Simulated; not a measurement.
The cell is a 12-atom cell of ZrSn3O8 built on the cubic fluorite structure (relaxed group Cmmm); cell and atoms were relaxed with r2SCAN. Sn has 8 O at 2.18–2.21 Å; O has 3 Sn at 2.18–2.21 Å and 1 Zr at 2.22 Å; O has 2 Zr at 2.19 Å and 2 Sn at 2.21 Å; O has 4 Sn at 2.18–2.21 Å; Zr has 8 O at 2.19–2.22 Å.

Space group Cmmm (No. 65). a = 7.261 Å, b = 10.154 Å, c = 3.550 Å, α = 90.00°, β = 90.00°, γ = 90.00°

| atom | site | symmetry | x | y | z |
| --- | --- | --- | --- | --- | --- |
| Sn | 4e | ..2/m | 0.2500 | 0.2500 | 0.0000 |
| O | 8q | ..m | 0.2513 | 0.8750 | 0.5000 |
| Sn | 2c | mmm | 0.5000 | 0.0000 | 0.5000 |
| O | 4i | m2m | 0.5000 | 0.6264 | 0.0000 |
| O | 4i | m2m | 0.5000 | 0.8747 | 0.0000 |
| Zr | 2d | mmm | 0.0000 | 0.0000 | 0.5000 |

The questions ask for values computed with an electronic-structure code on this geometry. All values are calculated for a non-magnetic cell, which may be hypothetical.

Given (4×4×8 mesh): PBE gives an indirect gap of 1.06 eV, from Z to Γ; the least direct gap is 1.16 eV at Γ.

Question: Estimate the gap with PBE+SOC on 4×4×8.

Answer: PBE+SOC gives an indirect gap of 1.07 eV, from Z to Γ; the least direct gap is 1.17 eV at Γ. The gap differs by +0.01 eV from PBE's.

Question: How does the gap change from PBE to r2SCAN (4×4×8)?

Answer: The r2SCAN gap is indirect, 1.57 eV (Z to Γ), below the direct gap of 1.69 eV at Γ. The gap differs by +0.51 eV from PBE's.

Question: How does the gap change from PBE to HSE06 (4×4×4)?

Answer: HSE06 gives an indirect gap of 2.42 eV, from Z to Γ; the least direct gap is 2.57 eV at Γ. The gap differs by +1.36 eV from PBE's.

Question: How does the gap change from PBE to PBE0 (4×4×4)?

Answer: PBE0 gives an indirect gap of 3.13 eV, from Z to Γ; the least direct gap is 3.28 eV at Γ. The gap differs by +2.07 eV from PBE's.

Question: What are ε∞ and the Born charges with r2SCAN?

Answer: The clamped-ion dielectric constant comes out as 5.01, 5.12 and 5.08 along x, y and z. Born charges, averaged over directions: Sn +4.54 to +4.64, O -2.64 to -2.29, Zr +5.70 e. The program notes that the ground state's band table doesn't vouch for all the bands that the response reads.

Question: What do these levels agree on?

Answer: r2SCAN covers 38 % of the step from PBE to HSE06. For gaps to 0.1 eV, spin-orbit coupling (up to 0.01 eV here) can be left out. All these functionals give a gap of the same kind, indirect.

Only the levels marked +SOC include spin-orbit coupling.

The meshes of the hybrids are coarse, so their gaps aren't converged to the digits shown.

Timing: 8 timed runs behind this (inputs of 12 atoms) took 11 to 90 s of wall time each (median 25 s), on one NVIDIA H100 GPU, with 2 threads of AMD EPYC 7R13 (Zen 3). For example: r2SCAN single point, 11 s; PBE band structure, 15 s; r2SCAN relaxation, 16 s; PBE relaxation, 34 s; PBE0 single point, 83 s; HSE06 single point, 90 s. This isn't a like-for-like benchmark. The hosts were shared, and the program was a development build.
